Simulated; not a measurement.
# NaVSe2 (R-3m): further runs

One crystal, NaVSe2, is run at these levels: PBE+U, LDA+U; tasks: single point.

All numbers are computed with an electronic-structure code; they aren't measurements. Logs are shortened: lines on timing, memory, paths and dates and some standing lists are left out, and cuts for length are marked.

**1. Starting point**

The structure is trigonal, space group R-3m (No. 166). Conventional cell: a = 3.852 Å, b = 3.852 Å, c = 20.975 Å, α = 90.00°, β = 90.00°, γ = 120.00°. Around Na (site symmetry -3m) lie 6 Se at 3.06 Å. V (site symmetry -3m) has 6 Se at 2.63 Å as nearest neighbours. Se (site symmetry 3m) has 3 V at 2.63 Å as nearest neighbours.

The cell comes from a database or a generator and needn't be the stable form of this composition.

**2. Single point, PBE+U, collinear spin, program default start**

File input.yaml:

```yaml
crystal:
  lattice:
    - [1.92590938, 1.1119243, 6.99178597]
    - [-1.92590938, 1.1119243, 6.99178597]
    - [0.0, -2.2238486, 6.99178597]
  atoms:
    - { symbol: Na, position: [0.5, 0.5, 0.5] }
    - { symbol: V, position: [0.0, 0.0, 0.0] }
    - { symbol: Se, position: [0.2667, 0.2667, 0.2667] }
    - { symbol: Se, position: [0.7333, 0.7333, 0.7333] }
hamiltonian:
  xc: pbe
  pseudopotentials: { kind: paw }
  hubbard: { sites: [{ species: V, l: d, u_eff: 4.0 }] }
magnetization:
  spin_polarized: true
  initial_magnetization: 0.0
  spin_locking: { lock_magnetization: hard }
kpoints:
  mp_grid: { grid: [6, 6, 6] }
scf:
  occupations: { method: gaussian, width: 0.05 }
output:
  forces: true
  stress: true
  eigenvalues: true
```

Potentials or basis: built-in PAW.

The run is started by

```bash
> dft run input.yaml --threads 2 --pin off --max-ram 5632MiB --backend cpu --events-out ev --progress --plain --runs-dir out
```

The program printed:

```text
[... 1 line left out ...]
Warning: RAYON_NUM_THREADS=2 ignored (pool sized by the plan → 2); use --threads N
basis.fft_grid_basis auto: the FFT boxes are laid along the combinations [[1, 0, -1], [0, 1, -1], [0, 0, 1]] of the cell's own vectors, 3.852, 3.852 and 7.337 Å long. The dense box has 27×27×50 points. Along the cell's own vectors, as sized, it would have 50×50×50, 3.43 times as many. Of the 12 symmetry operations that the crystal satisfies within crystal.symmetry.tolerance (time reversal apart; of a slab, those that keep its plane) the dense box along the cell's own vectors carries 12, and the one as laid loses 8 of those. basis.fft_grid_basis: typed keeps the cell's own vectors: state it where this run's energies or levels are differenced outside the engine with another run's, or held beside a run that keeps those vectors.
Na: projections on atomic orbitals take those of the free atom [He] 2s2 2p6 3s1, of charge +0.00 (hamiltonian.pseudopotentials.projection_atoms); the dataset's partial waves leave at most 1.8e-8 of an orbital's norm unspanned inside its sphere
V: projections on atomic orbitals take those of the free atom [Ne] 3s2 3p6 3d3 4s2, of charge +0.00 (hamiltonian.pseudopotentials.projection_atoms); the dataset's partial waves leave at most 5.8e-7 of an orbital's norm unspanned inside its sphere
Se: projections on atomic orbitals take those of the free atom [Ar] 3d10 4s2 4p4, of charge +0.00 (hamiltonian.pseudopotentials.projection_atoms); the dataset's partial waves leave at most 2.3e-6 of an orbital's norm unspanned inside its sphere
Engine: dft, aarch64-unknown-linux-gnu
Pseudopotentials: kind: paw
Pseudopotential: Na, paw, valence charge 9, recommended cutoff 420 eV (normal), Na.paw
Pseudopotential: V, paw, valence charge 13, recommended cutoff 420 eV (normal), V.paw
Pseudopotential: Se, paw, valence charge 16, recommended cutoff 420 eV (normal), Se.paw
Functional definition: PBE
  parameter kappa = 0.804
  parameter beta = 0.06672455060314922
  exchange = pbe_x(kappa = kappa, mu = beta*pi^2/3)
  correlation = pbe_c(beta = beta)
Crystal: 4 atoms, lattice volume = 89.836 Å³
Basis set: ecut = 420 eV, 1757 PW (Γ), FFT grids on a1−a3, a2−a3, a3, exchange–correlation on 54×54×100 points (8 copies of the dense FFT grid, shifted against one another)
Bands: 33, of which v1, the nominal top of the filled ones, is band 27 counted from 1 (26 counted from 0)
Symmetry: 12 space group operations
Space group: R-3m (ITA 166), of the structure as read, at distance tolerance 4.5e-5 Å
k-points: 32 of 216
Non-local potential: Na, projectors of the file, l = 0: 3, l = 1: 2, l = 2: 1
Non-local potential: V, projectors of the file, l = 0: 3, l = 1: 2, l = 2: 3, l = 3: 1
Non-local potential: Se, projectors of the file, l = 0: 2, l = 1: 2, l = 2: 3, l = 3: 1
PAW form: soft (Blöchl's): semilocal exchange-correlation on the pseudo side does not see the compensation charge
PAW one-centre angular grid: Na, 110 points (default); XC on 64 Gauss nodes
PAW one-centre angular grid: V, 590 points (default); XC on 64 Gauss nodes
PAW one-centre angular grid: Se, 590 points (default); XC on 64 Gauss nodes
Initial density: superposition of atomic densities (chi_scale 0.1, normalization cell, long waves kept (reshape's long-wave potential 0.14 eV rms))
Initial wavefunctions: pseudopotential atomic-orbital guess
Functional: x = pbe(κ = 0.804, μ = 0.2195149727645171), c = pbe(β = 0.06672455060314922)
SCF iter   1: F=—  HF=-15336.750741 eV  |F-HF|=—  |Δ(HF+E_count)|=         —  Δρ=4.94e-2 (↑4.94e-2 ↓4.94e-2)  dr2=1.19e1  dr2_m=0.00e0  M=0.000 μB ∫|m|=0.000 μB  β_m=0.30  ethr=3.10e-3  ⟨swp⟩=5.4  Hψ=3654  notcnv=0
preconditioner: auto → Resta (q_TF=auto, 2.506 Å⁻¹)  ε∞=7.5  [insulator: Δε(μ)=0.111 eV  Ē_g=6.511 eV  σ=0.050 eV  W_gap=0.77  n_scr=28 (ndim 8)  ℏωp=16.6 eV  f_vac=0.015  D(μ)=2.24/eV (n_scr^D=16)  ε∞_Penn≈7.5]
spin=Collinear: Resta preconditioning applied to the charge; magnetization (m = ρ↑ − ρ↓) channel mixes plain (no charge-response kernel on spin).
SCF iter   2: F=—  HF=-15335.792286 eV  |F-HF|=—  |Δ(HF+E_count)|=   9.58e-1  Δρ=2.33e-2 (↑2.33e-2 ↓2.33e-2)  dr2=2.46e0  dr2_m=0.00e0  M=0.000 μB ∫|m|=0.000 μB  β_m=0.28  ethr=3.10e-3  ⟨swp⟩=3.1  Hψ=2115  notcnv=0  defer=23
SCF iter   3: F=—  HF=-15335.509070 eV  |F-HF|=—  |Δ(HF+E_count)|=   2.83e-1  Δρ=1.53e-2 (↑1.53e-2 ↓1.53e-2)  dr2=8.59e-1  dr2_m=0.00e0  M=0.000 μB ∫|m|=0.000 μB  β_m=0.18  ethr=3.10e-3  ⟨swp⟩=2.0  Hψ=1447  notcnv=0  defer=44
SCF iter   4: F=—  HF=-15335.493028 eV  |F-HF|=—  |Δ(HF+E_count)|=   1.60e-2  Δρ=1.48e-2 (↑1.48e-2 ↓1.48e-2)  dr2=5.98e-1  dr2_m=0.00e0  M=0.000 μB ∫|m|=0.000 μB  β_m=0.82  ethr=1.59e-3  ⟨swp⟩=2.0  Hψ=1186  notcnv=0  defer=45
SCF iter   5: F=—  HF=-15335.712874 eV  |F-HF|=—  |Δ(HF+E_count)|=   2.20e-1  Δρ=1.29e-2 (↑1.29e-2 ↓1.29e-2)  dr2=2.79e-1  dr2_m=0.00e0  M=0.000 μB ∫|m|=0.000 μB  β_m=0.91  ethr=1.11e-3  ⟨swp⟩=2.8  Hψ=2119  notcnv=0  defer=49
SCF iter   6: F=—  HF=-15335.730086 eV  |F-HF|=—  |Δ(HF+E_count)|=   1.72e-2  Δρ=1.18e-2 (↑1.18e-2 ↓1.18e-2)  dr2=1.55e-1  dr2_m=0.00e0  M=0.000 μB ∫|m|=0.000 μB  β_m=0.96  ethr=5.17e-4  ⟨swp⟩=2.0  Hψ=1237  notcnv=0  defer=53
SCF iter   7: F=—  HF=-15335.795000 eV  |F-HF|=—  |Δ(HF+E_count)|=   6.49e-2  Δρ=1.20e-2 (↑1.20e-2 ↓1.20e-2)  dr2=1.57e-1  dr2_m=0.00e0  M=0.000 μB ∫|m|=0.000 μB  β_m=0.98  ethr=2.87e-4  ⟨swp⟩=2.0  Hψ=1114  notcnv=0  defer=53
SCF iter   8: F=—  HF=-15335.818231 eV  |F-HF|=—  |Δ(HF+E_count)|=   2.32e-2  Δρ=1.17e-2 (↑1.17e-2 ↓1.17e-2)  dr2=1.55e-1  dr2_m=0.00e0  M=0.000 μB ∫|m|=0.000 μB  β_m=0.62  ethr=2.87e-4  ⟨swp⟩=1.0  Hψ=1041  notcnv=0  defer=53
SCF iter   9: F=—  HF=-15335.844619 eV  |F-HF|=—  |Δ(HF+E_count)|=   2.64e-2  Δρ=1.15e-2 (↑1.15e-2 ↓1.15e-2)  dr2=1.51e-1  dr2_m=0.00e0  M=0.000 μB ∫|m|=0.000 μB  β_m=0.23  ethr=2.87e-4  ⟨swp⟩=1.0  Hψ=1150  notcnv=0  defer=53
SCF iter  10: F=—  HF=-15335.918293 eV  |F-HF|=—  |Δ(HF+E_count)|=   7.37e-2  Δρ=1.06e-2 (↑1.06e-2 ↓1.06e-2)  dr2=1.44e-1  dr2_m=0.00e0  M=0.000 μB ∫|m|=0.000 μB  β_m=0.05  ethr=2.80e-4  ⟨swp⟩=2.0  Hψ=1159  notcnv=0  defer=53
[... 71 lines left out ...]
SCF 4 converged in 25 iterations: F = -15337.422502 eV  dr2 = 1.79e-9
[... 3 lines left out ...]
spin=Collinear: Resta preconditioning applied to the charge; magnetization (m = ρ↑ − ρ↓) channel mixes plain (no charge-response kernel on spin).
[... 1 line left out ...]
SCF 5 converged in 2 iterations: F = -15337.422502 eV  dr2 = 2.58e-10
[... 2 lines left out ...]
spin=Collinear: Resta preconditioning applied to the charge; magnetization (m = ρ↑ − ρ↓) channel mixes plain (no charge-response kernel on spin).
[... 2 lines left out ...]
an SCF along what the orbitals of the run's state read of its open shells (or to have them read: on a GPU, or by another smearing), with 10 of the crystal's symmetry operations given up (112 k-points in place of 32), reached no lower state that the run goes on to. This is no proof of a minimum
SCF converged after 2 iterations
Stability not told: the SCF's own minimisation came to no verdict on its close; the lowest value that the minimisation read is 1.6e-2 (residual 2.0e-3): no lower mode is shown, and none is ruled out
Magnetization: 0.0000 μB (27.0000 up, 27.0000 down)
Absolute magnetization: 1.3012 μB (∫|ρ↑−ρ↓|, with the PAW one-centre terms)
Spin contamination: 0.9993 ħ² per cell (⟨S²⟩ above its minimum at these occupations)
Per-site moments (μB) at R_I (Å): [(-9.157247648828241e-5, 1.2612043362849854), (-0.007024537721047581, 1.0834664504643996), (0.0032122699278638567, 1.0834664504643998), (0.003212269927863896, 1.0834664504643996)]
Free energy (F): -15337.422502 eV
Harris-Foulkes:  -15337.422502 eV  (|F-HF|=1.21e-9)
Internal energy: -15337.422502 eV  (E = F + TS)
E sigma→0 (E₀):  -15337.422502 eV
Fermi energy:    8.057874 (↑ 8.057342, ↓ 8.113423) eV
--- Per-component energies (eV) ---
  E_band       = -1216.479562
  E_kinetic    = 691.263918
  E_local      = -7840.830454  (includes V_loc(G=0)·N_el)
  E_nonlocal   = -1121.406328
  E_hartree    = 3632.972806
  E_xc         = -377.444088
  E_vxc        = -411.139134  (∫ρ·V_xc dr)
  E_hubbard    = 2.180300  (on-site DFT+U / exact-exchange correction)
  E_vhub       = -2.586422  (the Hubbard potential's part of the band-sum identity)
  E_paw        = -5197.906030  (= ΣΔE_a)
  E_vpaw       = 202.274591  (= ΣTr[D̂ρ^β])
  E_aug_tail   = -0.001002  (compensation charges beyond the density's cutoff)
  E_ewald      = -5126.251625
  E_smearing   = -0.000000  (= −TS)
  E_closure    = -0.000000  (closes the sum)
  Σ components = -15337.422502   (vs F -15337.422502, Δ=0.00e0)
--- Forces (eV/Å), atoms counted from 1 ---
  atom   1  Na     0.00000000     0.00000000     0.00000000
  atom   2  V      0.00000000     0.00000000     0.00000000
  atom   3  Se     0.11771418    -0.06793435    -0.29843205
  atom   4  Se    -0.11771418     0.06793435     0.29843205
  max |Σ_I F_I| component: 0.00e0 eV/Å
--- Stress (GPa, compression-positive) ---
        0.429248      -1.014589      -0.534502
       -1.014629      -0.742742       0.308572
       -0.534470       0.308608      -0.132131
  P = ⅓ Tr σ = -0.1485 GPa (-1.485 kbar)
--- Band table (eV; the first three rows and the last of 224) ---
[... 4 lines left out ...]
Occupation matrices written to <dir>
```

It took 20 min on 2 threads of Arm Neoverse V1, shared host; peak memory 1.8 GiB.

What came out:

* Free energy: -15337.4225 eV
* Pressure: -0.1 GPa
* Largest force: 0.328 eV/Å
* Net moment: 0.00 μB per cell
* Absolute moment: 1.30 μB per cell

Forces in eV/Å, atoms in the order of the input:
```
Na   0.000  0.000  0.000
V    0.000  0.000  0.000
Se   0.118 -0.068 -0.298
Se  -0.118  0.068  0.298
```

Eigenvalues of the final occupation matrices:
| site | spin | trace | eigenvalues |
| --- | --- | --- | --- |
| site 1 | 1 | 1.73 | 0.04 0.07 0.27 0.36 0.99 |
| site 1 | 2 | 1.74 | 0.05 0.07 0.27 0.37 0.99 |

Caveat: the magnetic or orbital state may not be the lowest; the total moment is fixed, so each spin has its own Fermi level; the thresholds are loose for stress.

**3. Single point, LDA+U, collinear spin, random start**

File input.yaml:

```yaml
crystal:
  lattice:
    - [1.92590938, 1.1119243, 6.99178597]
    - [-1.92590938, 1.1119243, 6.99178597]
    - [0.0, -2.2238486, 6.99178597]
  atoms:
    - { symbol: Na, position: [0.5, 0.5, 0.5] }
    - { symbol: V, position: [0.0, 0.0, 0.0], spin: -1.71 }
    - { symbol: Se, position: [0.2667, 0.2667, 0.2667] }
    - { symbol: Se, position: [0.7333, 0.7333, 0.7333] }
hamiltonian:
  xc: lda
  pseudopotentials: { kind: paw }
  hubbard: { sites: [{ species: V, l: d, u_eff: 3.0 }] }
magnetization:
  spin_polarized: true
kpoints:
  mp_grid: { grid: [6, 6, 6] }
scf:
  occupations: { method: gaussian, width: 0.05 }
output:
  forces: true
  stress: true
  eigenvalues: true
  write_density: true
  write_potential: true
  elf: true
  volumetric_format: npy
```

Potentials or basis: built-in PAW.

The run is started by

```bash
> dft run input.yaml --threads 2 --pin off --max-ram 5632MiB --backend cpu --events-out ev --progress --plain --runs-dir out
```

Wall time 4 min (2 threads of Arm Neoverse V1, shared host); peak memory 1.8 GiB.

The run converged. Its results:

- Free energy: -15094.5369 eV
- Pressure: -4.9 GPa
- Largest force: 0.066 eV/Å
- Band gap on the k mesh: 0.46 eV, direct
- Net moment: -2.00 μB per cell
- Absolute moment: 2.56 μB per cell
- Site moments: Na +0.01; V -1.99; Se +0.10 μB

Forces on the atoms (eV/Å):
```
Na   0.000  0.000  0.000
V    0.000  0.000  0.000
Se  -0.032 -0.019  0.054
Se   0.032  0.019 -0.054
```

Stress tensor (GPa, compression positive):
```
-5.08  0.21  0.16
 0.21 -5.33  0.09
 0.16  0.09 -4.31
```

Levels at points of the mesh, in eV from the valence-band top:
Spin up:
| k point | band 22 | band 23 | band 24 | band 25 | band 26 | band 27 | band 28 | band 29 | band 30 | band 31 |
| --- | --- | --- | --- | --- | --- | --- | --- | --- | --- | --- |
| (0.00, 0.00, 0.00) | -1.85 | -1.80 | -0.59 | -0.06 | -0.04 | 1.90 | 2.60 | 2.69 | 3.13 | 3.73 |
| (0.00, 0.00, -0.50) | -3.56 | -2.11 | -1.92 | -1.66 | -1.53 | 2.06 | 2.77 | 3.04 | 3.61 | 3.78 |
| (0.00, -0.50, -0.50) | -3.68 | -1.66 | -1.64 | -1.59 | -1.58 | 1.69 | 2.87 | 2.97 | 3.86 | 4.04 |
| (-0.50, 0.00, 0.00) | -3.53 | -2.07 | -1.95 | -1.68 | -1.53 | 1.85 | 2.86 | 2.93 | 3.73 | 4.01 |
| (-0.50, 0.00, -0.50) | -3.71 | -1.65 | -1.64 | -1.61 | -1.58 | 1.90 | 2.72 | 3.15 | 3.81 | 3.87 |
| (-0.50, -0.50, -0.50) | -2.11 | -1.83 | -1.77 | -0.12 | -0.10 | 1.91 | 2.69 | 3.01 | 3.80 | 3.85 |
Spin down:
```
              k point  band 24  band 25  band 26  band 27  band 28  band 29  band 30  band 31  band 32  band 33
   (0.00, 0.00, 0.00)    -1.30    -1.29    -0.54    -0.02     0.00     0.46     2.36     2.69     2.71     4.59
  (0.00, 0.00, -0.50)    -2.28    -1.94    -1.55    -1.31    -1.11     0.83     1.79     2.38     4.96     5.21
 (0.00, -0.50, -0.50)    -2.34    -1.65    -1.61    -1.60    -1.42     0.79     2.41     2.49     3.55     3.97
  (-0.50, 0.00, 0.00)    -2.36    -1.95    -1.60    -1.57    -1.50     0.83     2.01     2.30     4.97     5.18
 (-0.50, 0.00, -0.50)    -2.24    -1.65    -1.60    -1.32    -1.07     0.81     2.26     2.49     3.55     3.99
(-0.50, -0.50, -0.50)    -2.07    -1.29    -0.95    -0.08    -0.06     0.47     2.41     2.75     4.73     4.98
```

Eigenvalues of the final occupation matrices:
```tsv
site	spin	trace	eigenvalues
site 1	1	0.63	0.05 0.05 0.06 0.23 0.24
site 1	2	2.91	0.12 0.40 0.43 0.98 0.98
```

Caveat: the magnetic or orbital state may not be the lowest; the PAW data sets come from PBE, with cores solved anew for the run's functional, which leaves a small shift of forces and pressure. The state reached can hang on the start; a lower one may exist.

**4. Single point, PBE+U, collinear spin, ferromagnetic start**

File input.yaml:

```yaml
crystal:
  lattice:
    - [1.92590938, 1.1119243, 6.99178597]
    - [-1.92590938, 1.1119243, 6.99178597]
    - [0.0, -2.2238486, 6.99178597]
  atoms:
    - { symbol: Na, position: [0.5, 0.5, 0.5] }
    - { symbol: V, position: [0.0, 0.0, 0.0], spin: 2.0 }
    - { symbol: Se, position: [0.2667, 0.2667, 0.2667] }
    - { symbol: Se, position: [0.7333, 0.7333, 0.7333] }
hamiltonian:
  xc: pbe
  pseudopotentials: { kind: paw }
  hubbard: { sites: [{ species: V, l: d, u_eff: 4.0 }] }
magnetization:
  spin_polarized: true
kpoints:
  mp_grid: { grid: [6, 6, 6] }
scf:
  occupations: { method: gaussian, width: 0.05 }
output:
  forces: true
  stress: true
  eigenvalues: true
```

The run is started by

```bash
> dft run input.yaml --threads 2 --pin off --max-ram 5632MiB --backend cpu --events-out ev --progress --plain --runs-dir out
```

Run time: 87 s. Hardware: 2 threads of Arm Neoverse V1, shared host; peak memory 1.2 GiB.

It converged, with:

```
Free energy            : -15337.9561 eV
Pressure               : 0.5 GPa
Largest force          : 0.307 eV/Å
Band gap on the k mesh : 1.24 eV, indirect (least direct gap 1.35 eV)
Net moment             : 2.00 μB per cell
Absolute moment        : 2.63 μB per cell
Site moments           : Na -0.01; V +2.03; Se -0.10 μB
```

Forces on the atoms (eV/Å):
```
Na   0.000  0.000  0.000
V    0.000  0.000  0.000
Se   0.000  0.000 -0.307
Se   0.000  0.000  0.307
```

Stress tensor (GPa, compression positive):
```
 0.84  0.00  0.00
 0.00  0.84  0.00
 0.00  0.00 -0.27
```

Levels at points of the mesh, in eV from the valence-band top:
Spin up:
```
              k point  band 26  band 27  band 28  band 29  band 30  band 31
   (0.00, 0.00, 0.00)    -0.49     0.00     0.00     1.35     2.60     2.60
  (0.00, 0.00, -0.50)    -1.91    -1.55    -1.46     1.24     2.09     2.20
 (0.00, -0.50, -0.50)    -1.63    -1.60    -1.44     1.25     2.30     2.50
(-0.50, -0.50, -0.50)    -1.99    -0.06    -0.06     1.50     2.66     2.66
```
Spin down:
| k point | band 22 | band 23 | band 24 | band 25 | band 26 | band 27 | band 28 | band 29 | band 30 | band 31 |
| --- | --- | --- | --- | --- | --- | --- | --- | --- | --- | --- |
| (0.00, 0.00, 0.00) | -1.74 | -1.74 | -0.63 | -0.09 | -0.09 | 2.41 | 2.97 | 2.97 | 3.11 | 4.16 |
| (0.00, 0.00, -0.50) | -3.58 | -2.07 | -1.96 | -1.64 | -1.55 | 2.31 | 3.43 | 3.44 | 3.50 | 4.30 |
| (0.00, -0.50, -0.50) | -3.72 | -1.69 | -1.61 | -1.60 | -1.60 | 2.14 | 3.41 | 3.50 | 3.88 | 4.06 |
| (-0.50, -0.50, -0.50) | -2.10 | -1.71 | -1.71 | -0.15 | -0.15 | 2.59 | 2.97 | 2.97 | 4.24 | 4.24 |

Eigenvalues of the final occupation matrices:
```tsv
site	spin	trace	eigenvalues
site 1	1	2.88	0.07 0.41 0.41 0.99 0.99
site 1	2	0.58	0.04 0.04 0.05 0.23 0.23
```

Caveat: the magnetic or orbital state may not be the lowest. The state reached can hang on the start; a lower one may exist.

**5. Single point, LDA+U, collinear spin, program default start**

Edit input.yaml of step 4 so:

```diff
@@ -7,3 +7,3 @@
     - { symbol: Na, position: [0.5, 0.5, 0.5] }
-    - { symbol: V, position: [0.0, 0.0, 0.0], spin: 2.0 }
+    - { symbol: V, position: [0.0, 0.0, 0.0] }
     - { symbol: Se, position: [0.2667, 0.2667, 0.2667] }
@@ -11,7 +11,9 @@
 hamiltonian:
-  xc: pbe
+  xc: lda
   pseudopotentials: { kind: paw }
-  hubbard: { sites: [{ species: V, l: d, u_eff: 4.0 }] }
+  hubbard: { sites: [{ species: V, l: d, u_eff: 8.0 }] }
 magnetization:
   spin_polarized: true
+  initial_magnetization: 0.0
+  spin_locking: { lock_magnetization: hard }
 kpoints:
```

The run is started by

```bash
> dft run input.yaml --threads 2 --pin off --max-ram 5632MiB --backend cpu --events-out ev --progress --plain --runs-dir out
```

Wall time 15 min (2 threads of Arm Neoverse V1, shared host); peak memory 1.8 GiB.

Results (log left out):

```yaml
Free_energy: -15091.3143 eV
Pressure: -2.3 GPa
Largest_force: 0.309 eV/Å
Net_moment: 0.00 μB per cell
Absolute_moment: 1.68 μB per cell
Site_moments: Na -0.01; V +0.28; Se -0.10 μB
```

Forces in eV/Å, atoms in the order of the input:
```
Na   0.000  0.000  0.000
V    0.000  0.000  0.000
Se   0.000  0.180 -0.252
Se   0.000 -0.180  0.252
```

Stress tensor (GPa, compression positive):
```
-3.13  0.00  0.00
 0.00 -1.08 -0.81
 0.00 -0.81 -2.72
```

Eigenvalues of the final occupation matrices:
| site | spin | trace | eigenvalues |
| --- | --- | --- | --- |
| site 1 | 1 | 1.84 | 0.03 0.04 0.24 0.54 0.99 |
| site 1 | 2 | 1.51 | 0.03 0.04 0.21 0.24 0.99 |

Caveat: the magnetic or orbital state may not be the lowest; the total moment is fixed, so each spin has its own Fermi level; the PAW data sets come from PBE, with cores solved anew for the run's functional, which leaves a small shift of forces and pressure; the thresholds are loose for stress.

**6. The runs side by side**

| level | spin | U | fixed moment (μB) | gap on the mesh (eV) | pressure (GPa) | moment (μB) | largest force (eV/Å) |
| --- | --- | --- | --- | --- | --- | --- | --- |
| PBE+U | collinear, program default start | V d U = 4 eV | 0 | - | -0.1 | 0.00 | 0.33 |
| LDA+U | collinear, random start | V d U = 3 eV | - | 0.46 | -4.9 | 2.00 | 0.07 |
| PBE+U | collinear, ferromagnetic start | V d U = 4 eV | - | 1.24 | 0.5 | 2.00 | 0.31 |
| LDA+U | collinear, program default start | V d U = 8 eV | 0 | - | -2.3 | 0.00 | 0.31 |

Alike in all rows: task single point; potentials or basis built-in PAW; cell as given; k mesh 6 × 6 × 6; cutoff (eV) 420; smearing gaussian 0.05 eV.

The pressure there spans -4.9 GPa (LDA+U) to 0.5 GPa (PBE+U); a positive pressure means that this level wants a larger cell, a negative one a smaller.

Caveats: the magnetic or orbital state may not be the lowest; the total moment is fixed, so each spin has its own Fermi level (some runs); the thresholds are loose for stress (some runs); the PAW data sets come from PBE, with cores solved anew for the run's functional, which leaves a small shift of forces and pressure (some runs).

Total energies depend on the potentials used, so only differences within one code and one set of settings carry meaning.
